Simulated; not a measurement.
All numbers below come from DFT PBE, scalar-relativistic, plane waves, PAW. All cells share a 420 eV cutoff and Γ-centred k meshes spaced about 0.3 Å⁻¹ or finer (0.25 for metals, 2π included). No spin polarisation.

These are static total energies at zero pressure.

Compare these two cells of LaH2Rh3, each relaxed at this level.

1.

```xyz
6
Lattice="2.3159 -3.9884 0.0000 2.3159 3.9884 0.0000 0.0000 0.0000 5.2624" Properties=species:S:1:pos:R:3 pbc="T T T"
La    2.3159    0.0000    2.8115
H     1.1579   -1.9942    3.9162
H     1.1579    1.9942    3.9162
Rh    2.3159    2.6868    4.9971
Rh    2.3159   -2.6868    4.9971
Rh    2.3159    0.0000    0.3372
```

2.

```xyz
6
Lattice="4.5413 0.0000 0.0000 0.0000 4.5413 0.0000 0.0000 0.0000 3.7685" Properties=species:S:1:pos:R:3 pbc="T T T"
La    0.0000    0.0000    0.0000
H     0.0000    2.2706    0.0000
H     2.2706    0.0000    0.0000
Rh    2.2706    2.2706    0.0000
Rh    0.0000    2.2706    1.8842
Rh    2.2706    0.0000    1.8842
```

**Question.** Which is lower in energy, and by how much?

**Answer.** Cell 1 is lower, by 30 meV/atom. Cell 1 has space group Cmm2 (No. 35), 16.2 Å³/atom and no gap on its mesh; cell 2 has space group P4/mmm (No. 123), 13.0 Å³/atom and no gap. Counting H atoms around La and Rh (those within 1.25 times the shortest such distance or 1.15 times the sum of covalent radii; the shortest distance is added where it is long for a bond; a slash parts the counts of unlike sites), cell 1 has La 4, Rh 2/4 from 2.9 Å and cell 2 has La 4, Rh 2/4. The lower one is the more open, so pressure narrows the difference. Both come from trial cells of a structure search, whose lowest cell (R-3m, 13.4 Å³/atom) lies 64 meV/atom below the lower of the two.

With hydrogen, zero-point motion can shift such differences by 10 meV/atom or more. Trial moments fell under 0.15 μB along the way in Cmm2 and P4/mmm; another start might hold them. Cells relaxed within their symmetry can be saddle points. Some structure types and database cells were kept out of the candidates from the start, so a known form may be missing.

Wall times with 6 atoms in the input, where recorded: PBE single point (2 runs), 16 to 27 s each; PBE cell relaxation (3 runs), 75 s to 3.1 min each. They ran on one thread of Intel Xeon Platinum 8375C (Ice Lake). Launch command: `dft run input.yaml --threads 1 --pin off --max-ram 2560MiB --backend cpu --events-out ev --progress --plain --runs-dir out`. This isn't a like-for-like benchmark. The hosts were shared, so the times are rough. The program was a development build.
